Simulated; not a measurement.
# Residual resistivity of an alloy: Mo(100) with 4 layers of random Mo-Au, 2x2

Wanted: resistance against the alloy's length, first Mo(100) with 4 layers of random Mo-Au, 2x2.

Method: plane-wave DFT, PBE, PAW files; ballistic transport by layer matching (Landauer), zero bias; PAW set soft_1.

## 1. The starting structure

The cell holds 56 atoms: 44 Mo and 12 Au. Its edges and angles: a = 6.294 Å, b = 6.294 Å, c = 22.029 Å, α = 90.0°, β = 90.0°, γ = 90.0°. It derives from Mo. Regions: lead, 40 atoms (40 Mo); scattering region, 16 atoms (12 Au and 4 Mo). The structure is stacked along c, and the current runs across the ab planes.

## 2. With 4 alloy layers

In 4 layers a share of 0.75 of the sites is given to Au at random. The layers about the cell's end stay perfect and serve as the lead. Energies from -0.05 to 0.05 eV in steps of 0.05 eV are too few for the program's thermal sum, so it prints no conductance; for a metal the transmission near the Fermi level serves, at a fraction of the cost.

input.yaml reads:

```yaml
crystal:
  lattice:
    - [6.294, 0.0, 0.0]
    - [0.0, 6.294, 0.0]
    - [0.0, 0.0, 22.029]
  atoms:
    - { symbol: Mo, position: [0.0, 0.0, 0.0357142857] }
    - { symbol: Mo, position: [0.0, 0.5, 0.0357142857] }
    - { symbol: Mo, position: [0.5, 0.0, 0.0357142857] }
    - { symbol: Mo, position: [0.5, 0.5, 0.0357142857] }
    - { symbol: Mo, position: [0.25, 0.25, 0.1071428571] }
    - { symbol: Mo, position: [0.25, 0.75, 0.1071428571] }
    - { symbol: Mo, position: [0.75, 0.25, 0.1071428571] }
    - { symbol: Mo, position: [0.75, 0.75, 0.1071428571] }
    - { symbol: Mo, position: [0.0, 0.0, 0.1785714286] }
    - { symbol: Mo, position: [0.0, 0.5, 0.1785714286] }
    - { symbol: Mo, position: [0.5, 0.0, 0.1785714286] }
    - { symbol: Mo, position: [0.5, 0.5, 0.1785714286] }
    - { symbol: Mo, position: [0.25, 0.25, 0.25] }
    - { symbol: Mo, position: [0.25, 0.75, 0.25] }
    - { symbol: Mo, position: [0.75, 0.25, 0.25] }
    - { symbol: Mo, position: [0.75, 0.75, 0.25] }
    - { symbol: Mo, position: [0.0, 0.0, 0.3214285714] }
    - { symbol: Mo, position: [0.0, 0.5, 0.3214285714] }
    - { symbol: Mo, position: [0.5, 0.0, 0.3214285714] }
    - { symbol: Mo, position: [0.5, 0.5, 0.3214285714] }
    - { symbol: Au, position: [0.25, 0.25, 0.3928571429] }
    - { symbol: Mo, position: [0.25, 0.75, 0.3928571429] }
    - { symbol: Au, position: [0.75, 0.25, 0.3928571429] }
    - { symbol: Au, position: [0.75, 0.75, 0.3928571429] }
    - { symbol: Au, position: [0.0, 0.0, 0.4642857143] }
    - { symbol: Mo, position: [0.0, 0.5, 0.4642857143] }
    - { symbol: Au, position: [0.5, 0.0, 0.4642857143] }
    - { symbol: Au, position: [0.5, 0.5, 0.4642857143] }
    - { symbol: Au, position: [0.25, 0.25, 0.5357142857] }
    - { symbol: Au, position: [0.25, 0.75, 0.5357142857] }
    - { symbol: Mo, position: [0.75, 0.25, 0.5357142857] }
    - { symbol: Au, position: [0.75, 0.75, 0.5357142857] }
    - { symbol: Au, position: [0.0, 0.0, 0.6071428571] }
    - { symbol: Au, position: [0.0, 0.5, 0.6071428571] }
    - { symbol: Mo, position: [0.5, 0.0, 0.6071428571] }
    - { symbol: Au, position: [0.5, 0.5, 0.6071428571] }
    - { symbol: Mo, position: [0.25, 0.25, 0.6785714286] }
    - { symbol: Mo, position: [0.25, 0.75, 0.6785714286] }
    - { symbol: Mo, position: [0.75, 0.25, 0.6785714286] }
    - { symbol: Mo, position: [0.75, 0.75, 0.6785714286] }
    - { symbol: Mo, position: [0.0, 0.0, 0.75] }
    - { symbol: Mo, position: [0.0, 0.5, 0.75] }
    - { symbol: Mo, position: [0.5, 0.0, 0.75] }
    - { symbol: Mo, position: [0.5, 0.5, 0.75] }
    - { symbol: Mo, position: [0.25, 0.25, 0.8214285714] }
    - { symbol: Mo, position: [0.25, 0.75, 0.8214285714] }
    - { symbol: Mo, position: [0.75, 0.25, 0.8214285714] }
    - { symbol: Mo, position: [0.75, 0.75, 0.8214285714] }
    - { symbol: Mo, position: [0.0, 0.0, 0.8928571429] }
    - { symbol: Mo, position: [0.0, 0.5, 0.8928571429] }
    - { symbol: Mo, position: [0.5, 0.0, 0.8928571429] }
    - { symbol: Mo, position: [0.5, 0.5, 0.8928571429] }
    - { symbol: Mo, position: [0.25, 0.25, 0.9642857143] }
    - { symbol: Mo, position: [0.25, 0.75, 0.9642857143] }
    - { symbol: Mo, position: [0.75, 0.25, 0.9642857143] }
    - { symbol: Mo, position: [0.75, 0.75, 0.9642857143] }
kpoints:
  mp_grid: { grid: [4, 4, 1] }
hamiltonian:
  xc: pbe
  pseudopotentials: { kind: paw, paw: { folder: soft_1 } }
scf:
  occupations: { method: fermi_dirac, width: 0.1 }
output:
  transmission: { leads: [[0, 4]], kmesh: [8, 8], e_range: [-0.05, 0.05], de: 0.05 }
  write_potential: true
  write_density: true
  volumetric_format: npy
```

On the command line:

```console
$ dft run input.yaml --threads 4 --pin off --max-ram 15360MiB --backend cpu --events-out ev --progress --plain --runs-dir out
```

Numbers of over 12 decimals in the logs are rounded to 6 here.

The log of the run:

```text
Engine: dft, aarch64-unknown-linux-gnu
Pseudopotentials: kind: paw
Pseudopotential: Mo, paw, valence charge 14, recommended cutoff 420 eV (normal), soft_1/Mo.paw
Pseudopotential: Au, paw, valence charge 19, recommended cutoff 420 eV (normal), soft_1/Au.paw
Functional definition: PBE
  parameter kappa = 0.804
  parameter beta = 0.066725
  exchange = pbe_x(kappa = kappa, mu = beta*pi^2/3)
  correlation = pbe_c(beta = beta)
Crystal: 56 atoms, lattice volume = 872.666 Å³
Basis set: ecut = 420 eV, 17109 PW (Γ)
Bands: 507, of which v1, the nominal top of the filled ones, is band 422 counted from 1 (421 counted from 0)
Symmetry: 4 space group operations
Space group: C2/m (ITA 12), of the structure as read, at distance tolerance 9.6e-5 Å
k-points: 7 of 16
Non-local potential: Mo, projectors of the file, l = 0: 3, l = 1: 2, l = 2: 2, l = 3: 1
Non-local potential: Au, projectors of the file, l = 0: 3, l = 1: 2, l = 2: 2, l = 3: 1
PAW form: soft (Blöchl's): semilocal exchange-correlation on the pseudo side does not see the compensation charge
PAW one-centre angular grid: Mo, 590 points (default); XC on 64 Gauss nodes
PAW one-centre angular grid: Au, 590 points (default); XC on 64 Gauss nodes
Initial density: superposition of atomic densities (chi_scale 0.1, normalization cell, long waves of neutral atoms (reshape's long-wave potential 11.36 eV rms, cloud 2.90 Å wide))
Initial wavefunctions: pseudopotential atomic-orbital guess
Functional: x = pbe(κ = 0.804, μ = 0.219515), c = pbe(β = 0.066725)
SCF iter   1: F=—  HF=-376024.181827 eV  |F-HF|=—  |Δ(HF+E_count)|=         —  Δρ=2.82e-1  dr2=1.29e4  ethr=3.10e-3  ⟨swp⟩=5.0  Hψ=11317  notcnv=0
preconditioner: auto → Kerker (q_TF=auto, 2.713 Å⁻¹)  [metal: Δε(μ)=0.011 eV  Ē_g=4.681 eV  σ=0.100 eV  W_gap=0.03  n_scr=294 (ndim 8)  ℏωp=25.0 eV  f_vac=0.000  D(μ)=68.57/eV (n_scr^D=798)]
SCF iter   2: F=—  HF=-375914.431992 eV  |F-HF|=—  |Δ(HF+E_count)|=    1.10e2  Δρ=1.08e-1  dr2=2.51e3  ethr=3.10e-3  ⟨swp⟩=2.3  Hψ=7259  notcnv=0
SCF iter   3: F=—  HF=-375883.685258 eV  |F-HF|=—  |Δ(HF+E_count)|=    3.07e1  Δρ=4.01e-2  dr2=4.72e2  ethr=3.10e-3  ⟨swp⟩=2.6  Hψ=6034  notcnv=0
SCF iter   4: F=—  HF=-375875.370739 eV  |F-HF|=—  |Δ(HF+E_count)|=    8.31e0  Δρ=2.40e-2  dr2=8.60e1  ethr=3.10e-3  ⟨swp⟩=4.0  Hψ=6466  notcnv=0
SCF iter   5: F=—  HF=-375872.622737 eV  |F-HF|=—  |Δ(HF+E_count)|=    2.75e0  Δρ=1.23e-2  dr2=3.62e1  ethr=3.10e-3  ⟨swp⟩=2.9  Hψ=5722  notcnv=0
SCF iter   6: F=—  HF=-375871.967645 eV  |F-HF|=—  |Δ(HF+E_count)|=   6.55e-1  Δρ=7.89e-3  dr2=8.29e0  ethr=3.10e-3  ⟨swp⟩=1.0  Hψ=3626  notcnv=0
SCF iter   7: F=—  HF=-375871.727408 eV  |F-HF|=—  |Δ(HF+E_count)|=   2.40e-1  Δρ=3.89e-3  dr2=1.96e0  ethr=9.83e-4  ⟨swp⟩=3.0  Hψ=4795  notcnv=0
SCF iter   8: F=—  HF=-375871.650746 eV  |F-HF|=—  |Δ(HF+E_count)|=   7.67e-2  Δρ=4.53e-4  dr2=3.50e-3  ethr=2.32e-4  ⟨swp⟩=1.9  Hψ=3978  notcnv=0
SCF iter   9: F=—  HF=-375871.652033 eV  |F-HF|=—  |Δ(HF+E_count)|=   1.29e-3  Δρ=3.24e-4  dr2=7.73e-3  ethr=4.15e-7  ⟨swp⟩=3.1  Hψ=7232  notcnv=0
SCF iter  10: F=—  HF=-375871.651600 eV  |F-HF|=—  |Δ(HF+E_count)|=   4.33e-4  Δρ=3.16e-5  dr2=1.49e-5  ethr=4.15e-7  ⟨swp⟩=2.0  Hψ=4958  notcnv=0
SCF iter  11: F=—  HF=-375871.650824 eV  |F-HF|=—  |Δ(HF+E_count)|=   7.76e-4  Δρ=9.61e-6  dr2=3.27e-6  ethr=1.76e-9  ⟨swp⟩=2.0  Hψ=6269  notcnv=0
SCF iter  12: F=—  HF=-375871.650823 eV  |F-HF|=—  |Δ(HF+E_count)|=   3.45e-7  Δρ=2.34e-6  dr2=1.17e-7  ethr=3.87e-10  ⟨swp⟩=2.0  Hψ=4935  notcnv=0
SCF iter  13: F=-375871.650823 eV  HF=-375871.650823 eV  |F-HF|=3.14e-9  |Δ(HF+E_count)|=   1.48e-8  Δρ=5.56e-7  dr2=4.86e-9  ethr=1.18e-11  ⟨swp⟩=6.6  Hψ=9696  notcnv=0
SCF 1 converged in 13 iterations: F = -375871.650823 eV  dr2 = 4.86e-9
  greatest PAW one-centre occupation: 1.000 electrons in one spin orbital (limit 2), on the Au atom at site 33 (counted from 0), in its partial waves of l = 0
transmission: 90 of 882 steps passed
transmission: 177 of 882 steps passed
[...]
transmission: 882 of 882 steps passed
SCF converged after 13 iterations
Free energy (F): -375871.650823 eV
Harris-Foulkes:  -375871.650823 eV  (|F-HF|=3.14e-9)
Internal energy: -375870.181541 eV  (E = F + TS)
E sigma→0 (E₀):  -375870.916182 eV
Entropy (-TS):   -1.469282 eV (-26.237 meV/atom)
Fermi energy:    21.639484 eV
--- Per-component energies (eV) ---
  E_band       = -4514.205557
  E_kinetic    = 25548.296185
  E_local      = -69036.959111  (includes V_loc(G=0)·N_el)
  E_nonlocal   = 7683.520356
  E_hartree    = 27948.499542
  E_xc         = -10364.189547
  E_vxc        = -12841.632943  (∫ρ·V_xc dr)
  E_paw        = -258088.384000  (= ΣΔE_a)
  E_vpaw       = -11764.450249  (= ΣTr[D̂ρ^β])
  E_aug_tail   = 0.021058  (compensation charges beyond the density's cutoff)
  E_ewald      = -99560.986025
  E_smearing   = -1.469282  (= −TS)
  E_closure    = 0.000000  (closes the sum)
  Σ components = -375871.650823   (vs F -375871.650823, Δ=0.00e0)
--- Band table (eV; the first three rows and the last of 7) ---
  k-point 0: bands = [... 418 lower, 21.5712, 21.6009, 21.6183, 21.6217, 21.6690, 21.6858, 21.7199, 21.7559, ... 81 higher]
  k-point 1: bands = [... 418 lower, 21.5832, 21.5904, 21.6199, 21.6411, 21.6625, 21.6893, 21.7070, 21.7170, ... 81 higher]
  k-point 2: bands = [... 418 lower, 21.3818, 21.5705, 21.6430, 21.6432, 21.6948, 21.7162, 21.7960, 21.9244, ... 81 higher]
  k-point 6: bands = [... 418 lower, 21.4668, 21.6205, 21.6569, 21.8010, 21.8081, 21.8268, 21.8623, 21.8778, ... 81 higher]
--- Transmission ---
  basis      : 349 plane waves across, 42 finite elements along
  points     : 21, standing for a mesh of 8 x 8
  energies   : 3 from -0.050000 to 0.050000 eV about the Fermi level, 0.050000 eV apart; the leads are filled to 0.000000 eV, and channels, transmission and decay are at 0.000000 eV
  crystal 0  : Mo4, at the sites [0, 4], period 1.5735 Å, over 15.73 Å; its Hamiltonian steps by up to 16.1 meV
    offset         : up to 0.0000 Å between an atom of the period and one for which it stands
    channels       : 6.593750e0 a spin
    conductance    : none, the energies end too early or step too widely for 300 K: set another output.transmission.e_range or a lower de, or, where they end at an eighth of basis.ecutwfc, a higher one
    slowest decay  : 0.0462 /Å at (0.5000, 0.3750)
  junction   : crystal 0 to crystal 0, 0.70 to 21.15 Å
    transmission   : 1.849534e0 a spin
    conductance    : none, the energies end too early or step too widely for 300 K: set another output.transmission.e_range or a lower de, or, where they end at an eighth of basis.ecutwfc, a higher one
```

It took 7.6 min on 4 threads of Arm Neoverse V1, shared host; peak memory 8 GiB.

This step gave:

```
free energy                                    : -375871.6508 eV
energy at zero smearing                        : -375870.9162 eV
Fermi energy                                   : 21.64 eV
cell area                                      : 39.61 Å²
transmission per spin nearest the Fermi level  : 1.850
open channels per spin nearest the Fermi level : 6.594
step of the lead's potential                   : 16.1 meV
```

Per spin. Transmission, zone mean against energy, zero at the Fermi level:

| energy (eV) | transmission, zone mean |
| --- | --- |
| -0.0500 | 1.95 |
| 0.0000 | 1.85 |
| 0.0500 | 1.98 |

Per spin. Table of open channels, zone mean, lead by energy, zero at the Fermi level:

| energy (eV) | open channels, zone mean, lead |
| --- | --- |
| -0.0500 | 6.59 |
| 0.0000 | 6.59 |
| 0.0500 | 6.84 |

Transmission over k1 and k2. At 0.0000 eV from the Fermi level.

Ten even steps from '_' (0.00) to '@' (4.57):
```
____..----::..__
::....**@@##::..
::--**%%@@@@##::
..--@@@@@@@@@@--
::::##@@@@%%**--
::..::##@@**....
____..::----..__
____::::..::::__
```
Columns: k1 (b1) from -0.5 to 0.375; rows upwards: k2 (b2) from -0.5 to 0.375.

Open channels over k1 and k2. At 0.0000 eV from the Fermi level.

Ten even steps from '0' (0.0) to '9' (15.0):
```
00134310
21379731
23799973
24999994
23799973
21379731
00134310
00222220
```
Columns: k1 (b1) from -0.5 to 0.375; rows upwards: k2 (b2) from -0.5 to 0.375.

Over the solved energies the transmission per spin lies between 1.85 and 1.98, out of 6.68 channels of the lead on average (up to 6.84).

## 3. With 8 alloy layers

In 8 layers a share of 0.75 of the sites is given to Au at random. A fresh draw is used; the growth of the resistance with length is what counts.

System of this step: Mo(100) with 8 layers of random Mo-Au, 2x2. The cell holds 72 atoms: 48 Mo and 24 Au. Its edges and angles: a = 6.294 Å, b = 6.294 Å, c = 28.323 Å, α = 90.0°, β = 90.0°, γ = 90.0°. It derives from Mo. Regions: lead, 40 atoms (40 Mo); scattering region, 32 atoms (8 Mo and 24 Au). The structure is stacked along c, and the current runs across the ab planes.

input.yaml reads:

```yaml
crystal:
  lattice:
    - [6.294, 0.0, 0.0]
    - [0.0, 6.294, 0.0]
    - [0.0, 0.0, 28.323]
  atoms:
    - { symbol: Mo, position: [0.0, 0.0, 0.0277777778] }
    - { symbol: Mo, position: [0.0, 0.5, 0.0277777778] }
    - { symbol: Mo, position: [0.5, 0.0, 0.0277777778] }
    - { symbol: Mo, position: [0.5, 0.5, 0.0277777778] }
    - { symbol: Mo, position: [0.25, 0.25, 0.0833333333] }
    - { symbol: Mo, position: [0.25, 0.75, 0.0833333333] }
    - { symbol: Mo, position: [0.75, 0.25, 0.0833333333] }
    - { symbol: Mo, position: [0.75, 0.75, 0.0833333333] }
    - { symbol: Mo, position: [0.0, 0.0, 0.1388888889] }
    - { symbol: Mo, position: [0.0, 0.5, 0.1388888889] }
    - { symbol: Mo, position: [0.5, 0.0, 0.1388888889] }
    - { symbol: Mo, position: [0.5, 0.5, 0.1388888889] }
    - { symbol: Mo, position: [0.25, 0.25, 0.1944444444] }
    - { symbol: Mo, position: [0.25, 0.75, 0.1944444444] }
    - { symbol: Mo, position: [0.75, 0.25, 0.1944444444] }
    - { symbol: Mo, position: [0.75, 0.75, 0.1944444444] }
    - { symbol: Mo, position: [0.0, 0.0, 0.25] }
    - { symbol: Mo, position: [0.0, 0.5, 0.25] }
    - { symbol: Mo, position: [0.5, 0.0, 0.25] }
    - { symbol: Mo, position: [0.5, 0.5, 0.25] }
    - { symbol: Mo, position: [0.25, 0.25, 0.3055555556] }
    - { symbol: Au, position: [0.25, 0.75, 0.3055555556] }
    - { symbol: Au, position: [0.75, 0.25, 0.3055555556] }
    - { symbol: Au, position: [0.75, 0.75, 0.3055555556] }
    - { symbol: Au, position: [0.0, 0.0, 0.3611111111] }
    - { symbol: Au, position: [0.0, 0.5, 0.3611111111] }
    - { symbol: Au, position: [0.5, 0.0, 0.3611111111] }
    - { symbol: Mo, position: [0.5, 0.5, 0.3611111111] }
    - { symbol: Au, position: [0.25, 0.25, 0.4166666667] }
    - { symbol: Au, position: [0.25, 0.75, 0.4166666667] }
    - { symbol: Au, position: [0.75, 0.25, 0.4166666667] }
    - { symbol: Mo, position: [0.75, 0.75, 0.4166666667] }
    - { symbol: Au, position: [0.0, 0.0, 0.4722222222] }
    - { symbol: Au, position: [0.0, 0.5, 0.4722222222] }
    - { symbol: Mo, position: [0.5, 0.0, 0.4722222222] }
    - { symbol: Au, position: [0.5, 0.5, 0.4722222222] }
    - { symbol: Au, position: [0.25, 0.25, 0.5277777778] }
    - { symbol: Au, position: [0.25, 0.75, 0.5277777778] }
    - { symbol: Au, position: [0.75, 0.25, 0.5277777778] }
    - { symbol: Au, position: [0.75, 0.75, 0.5277777778] }
    - { symbol: Mo, position: [0.0, 0.0, 0.5833333333] }
    - { symbol: Au, position: [0.0, 0.5, 0.5833333333] }
    - { symbol: Mo, position: [0.5, 0.0, 0.5833333333] }
    - { symbol: Au, position: [0.5, 0.5, 0.5833333333] }
    - { symbol: Au, position: [0.25, 0.25, 0.6388888889] }
    - { symbol: Au, position: [0.25, 0.75, 0.6388888889] }
    - { symbol: Au, position: [0.75, 0.25, 0.6388888889] }
    - { symbol: Au, position: [0.75, 0.75, 0.6388888889] }
    - { symbol: Au, position: [0.0, 0.0, 0.6944444444] }
    - { symbol: Au, position: [0.0, 0.5, 0.6944444444] }
    - { symbol: Mo, position: [0.5, 0.0, 0.6944444444] }
    - { symbol: Mo, position: [0.5, 0.5, 0.6944444444] }
    - { symbol: Mo, position: [0.25, 0.25, 0.75] }
    - { symbol: Mo, position: [0.25, 0.75, 0.75] }
    - { symbol: Mo, position: [0.75, 0.25, 0.75] }
    - { symbol: Mo, position: [0.75, 0.75, 0.75] }
    - { symbol: Mo, position: [0.0, 0.0, 0.8055555556] }
    - { symbol: Mo, position: [0.0, 0.5, 0.8055555556] }
    - { symbol: Mo, position: [0.5, 0.0, 0.8055555556] }
    - { symbol: Mo, position: [0.5, 0.5, 0.8055555556] }
    - { symbol: Mo, position: [0.25, 0.25, 0.8611111111] }
    - { symbol: Mo, position: [0.25, 0.75, 0.8611111111] }
    - { symbol: Mo, position: [0.75, 0.25, 0.8611111111] }
    - { symbol: Mo, position: [0.75, 0.75, 0.8611111111] }
    - { symbol: Mo, position: [0.0, 0.0, 0.9166666667] }
    - { symbol: Mo, position: [0.0, 0.5, 0.9166666667] }
    - { symbol: Mo, position: [0.5, 0.0, 0.9166666667] }
    - { symbol: Mo, position: [0.5, 0.5, 0.9166666667] }
    - { symbol: Mo, position: [0.25, 0.25, 0.9722222222] }
    - { symbol: Mo, position: [0.25, 0.75, 0.9722222222] }
    - { symbol: Mo, position: [0.75, 0.25, 0.9722222222] }
    - { symbol: Mo, position: [0.75, 0.75, 0.9722222222] }
kpoints:
  mp_grid: { grid: [4, 4, 1] }
hamiltonian:
  xc: pbe
  pseudopotentials: { kind: paw, paw: { folder: soft_1 } }
scf:
  occupations: { method: fermi_dirac, width: 0.1 }
output:
  transmission: { leads: [[0, 4]], kmesh: [8, 8], e_range: [-0.05, 0.05], de: 0.05 }
  write_potential: true
  write_density: true
  volumetric_format: npy
```

The log of the run:

```text
[...]
Crystal: 72 atoms, lattice volume = 1122.000 Å³
Basis set: ecut = 420 eV, 21955 PW (Γ)
Bands: 677, of which v1, the nominal top of the filled ones, is band 564 counted from 1 (563 counted from 0)
Symmetry: 1 space group operations
[...]
k-points: 10 of 16 (time reversal used)
[...]
SCF iter   1: F=—  HF=-553676.215965 eV  |F-HF|=—  |Δ(HF+E_count)|=         —  Δρ=2.55e-1  dr2=2.41e4  ethr=3.10e-3  ⟨swp⟩=5.0  Hψ=21810  notcnv=0
[...]
SCF iter  13: F=-553504.937888 eV  HF=-553504.937888 eV  |F-HF|=3.20e-8  |Δ(HF+E_count)|=   4.70e-8  Δρ=1.02e-6  dr2=3.93e-8  ethr=8.87e-12  ⟨swp⟩=9.3  Hψ=20224  notcnv=0
SCF 1 converged in 13 iterations: F = -553504.937888 eV  dr2 = 3.93e-8
[...]
transmission: 192 of 1904 steps passed
transmission: 381 of 1904 steps passed
[...]
transmission: 1904 of 1904 steps passed
SCF converged after 13 iterations
Free energy (F): -553504.937888 eV
[...]
Internal energy: -553503.229048 eV  (E = F + TS)
E sigma→0 (E₀):  -553504.083468 eV
Entropy (-TS):   -1.708841 eV (-23.734 meV/atom)
Fermi energy:    21.887899 eV
[...]
--- Band table (eV; the first three rows and the last of 10) ---
  k-point 0: bands = [... 560 lower, 21.7876, 21.8087, 21.8337, 21.8833, 21.9141, 21.9449, 21.9758, 22.0160, ... 109 higher]
  k-point 1: bands = [... 560 lower, 21.8353, 21.8691, 21.8825, 21.8898, 21.8980, 21.9129, 21.9339, 21.9629, ... 109 higher]
  k-point 2: bands = [... 560 lower, 21.6850, 21.8061, 21.8650, 21.9336, 21.9911, 22.0028, 22.0806, 22.1089, ... 109 higher]
  k-point 9: bands = [... 560 lower, 21.6635, 21.7548, 21.8334, 21.8891, 21.9578, 22.0303, 22.0528, 22.1319, ... 109 higher]
--- Transmission ---
  basis      : 349 plane waves across, 56 finite elements along
  points     : 34, standing for a mesh of 8 x 8
[...]
channels       : 6.593750e0 a spin
[...]
slowest decay  : 0.0462 /Å at (0.3750, 0.5000)
  junction   : crystal 0 to crystal 0, 0.70 to 27.45 Å
    transmission   : 1.242794e0 a spin
[...]
```

Elapsed: 22 min, on 4 threads; peak memory 8.6 GiB.

This step gave:

```yaml
free_energy: -553504.9379 eV
energy_at_zero_smearing: -553504.0835 eV
fermi_energy: 21.89 eV
transmission_per_spin_nearest_the_fermi_level: 1.243
step_of_the_lead_s_potential: 8.1 meV
```

Per spin. Table of transmission, zone mean by energy, zero at the Fermi level:

| energy (eV) | transmission, zone mean |
| --- | --- |
| -0.0500 | 1.28 |
| 0.0000 | 1.24 |
| 0.0500 | 1.19 |

Over the solved energies the transmission per spin lies between 1.19 and 1.28, out of 6.67 channels of the lead on average (up to 6.84).

[end of part 1 of 2]

[Logs are printed without paths, hosts, clocks, repeated set-up lines and the standing remarks that a program may print on its own settings, such as how far it seeks lower states.]

[Hosts, paths, dates, database ids (printed as entryN), source tags and the programs' standing remarks are cut or masked in the printed files.]
